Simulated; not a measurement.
The calculation used an electronic-structure code, DFT PBE, scalar-relativistic, plane waves, PAW. All cells share a 420 eV cutoff and Γ-centred k meshes spaced at most about 0.3 Å⁻¹ (about 0.25 or finer for metals, 2π included). Spin is collinear in cells that carry moments; the others ran without spin or lost their moments.

These are static total energies at zero pressure.

Two relaxed structures of YbAuS3:

A. (parallel moments up to 0.2 μB)

```
CELL_PARAMETERS angstrom
4.84058 0.00000 0.00000
0.00000 4.84058 0.00000
0.00000 0.00000 4.84058
ATOMIC_POSITIONS crystal
Yb 0.00000 0.00000 0.00000
S 0.00000 0.50000 0.50000
S 0.50000 0.00000 0.50000
S 0.50000 0.50000 0.00000
Au 0.50000 0.50000 0.50000
```

B. (no moments)

```
CELL_PARAMETERS angstrom
3.80395 0.00000 0.00000
0.00000 3.80395 0.00000
0.00000 0.00000 7.35124
ATOMIC_POSITIONS crystal
Yb 0.50000 0.50000 0.52530
S 0.50000 0.00000 0.23631
S 0.00000 0.50000 0.23631
S 0.00000 0.00000 0.64823
Au 0.00000 0.00000 0.96204
```

Question: Which would you expect to be lower, and how large is the difference?

Answer: B is lower, by 0.31 eV/atom. A has the cubic perovskite type, space group Pm-3m (No. 221), 22.7 Å³/atom and no gap on its mesh; B has space group P4mm (No. 99), 21.3 Å³/atom and no gap. Counting S atoms around Au and Yb (those within 1.25 times the shortest such distance or 1.15 times the sum of covalent radii; a plus sign parts nearer from farther groups), A has Yb 12, Au 6 and B has Yb 8, Au 1+4. Their magnetic states differ too. The denser one is the lower, and pressure would at first widen the difference. In A, around Yb lie 12 S at 3.42 Å; around S lie 2 Au at 2.42 Å, 4 Yb at 3.42 Å and 8 S at 3.42 Å; Au is surrounded by 6 S at 2.42 Å. In B, around Yb lie 8 S at 2.84–2.85 Å; S on a site of symmetry 2mm is surrounded by 4 S at 2.69 Å, 2 Au at 2.77 Å and 2 Yb at 2.85 Å; around Au lie 1 S at 2.31 Å and 4 S at 2.77 Å; 1 more site not described. Both come from invented guesses. Checks on B: imaginary modes on a 2×2×1 q mesh (to 146i cm⁻¹).

These runs have no spin–orbit coupling, which can matter for Au. In such compounds of Yb a zero gap at this level may well be an artefact, since no Hubbard U is applied. In P4mm an odd number of electrons in the primitive cell allows no gap without spin; a larger cell or a magnetic state could open one. The magnetic state reached may not be the lowest. Cells relaxed within their symmetry can be saddle points. Some structure types and database cells were kept out of the candidates from the start, so a known form may be missing.
